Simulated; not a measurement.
A run of the program is set up as follows.

File input.yaml:

```yaml
crystal:
  lattice:
    - [0.0, 2.41751191, 2.41751191]
    - [2.41751191, 0.0, 2.41751191]
    - [2.41751191, 2.41751191, 0.0]
  atoms:
    - { symbol: Si, position: [0.0, 0.0, 0.0] }
    - { symbol: C, position: [0.5, 0.5, 0.5] }
hamiltonian:
  xc: pbesol
  pseudopotentials: { kind: paw }
  dispersion: d4
kpoints:
  mp_grid: { grid: [10, 10, 10] }
scf:
  occupations: { method: fermi_dirac, width: 0.05 }
output:
  forces: true
  stress: true
  eigenvalues: true
relax:
  f_tol: 0.01
  max_steps: 40
  cell: { stress_tol: 0.05 }
```

Potentials or basis: built-in PAW.

Command:

```console
$ dft run input.yaml --threads 2 --pin off --max-ram 5632MiB --backend cpu --events-out ev --progress --plain --runs-dir out
```

Estimate the relaxed volume.

8.08 Å³/atom.

Predict the relaxed cell.

a = 2.838 Å, b = 2.838 Å, c = 2.838 Å, α = 60.00°, β = 60.00°, γ = 60.00°.

Predict the band gap on the k mesh.

none (metal or under the smearing width).

The path:
| step | energy change (eV) | largest force (eV/Å) | volume (Å³) |
| --- | --- | --- | --- |
| 1 | 0.0000 | 0.0000 | 28.26 |
| 2 | -0.9639 | 0.0000 | 24.32 |
| 3 | -1.8813 | 0.0000 | 20.77 |
| 4 | -2.4974 | 0.0000 | 17.58 |
| 5 | -2.5576 | 0.0000 | 15.52 |
| 6 | -2.5811 | 0.0000 | 16.22 |
| 7 | -2.5812 | 0.0000 | 16.19 |
| 8 | -2.5782 | 0.0000 | 16.19 |
| 9 | -2.5783 | 0.0000 | 16.17 |
| 10 | -2.5782 | 0.0000 | 16.17 |

Caveat: the volume moved by over 15 %; the plane-wave basis is chosen anew once the cell has moved, so the energies of steps on either side of that aren't comparable; the pressure holds a Pulay correction of +0.3 GPa for the finite cutoff; pairwise dispersion overbinds metals, which lowers pressure and volume; the PAW data sets come from PBE, with cores solved anew for the run's functional, which leaves a small shift of forces and pressure.

Timing: the PBEsol+D4 cell relaxation behind this (2 atoms in its input) took 8.4 s of wall time on 2 threads of Arm Neoverse V1, with a peak memory of 0.28 GiB. The host was shared, so the time is rough. The program was a development build.
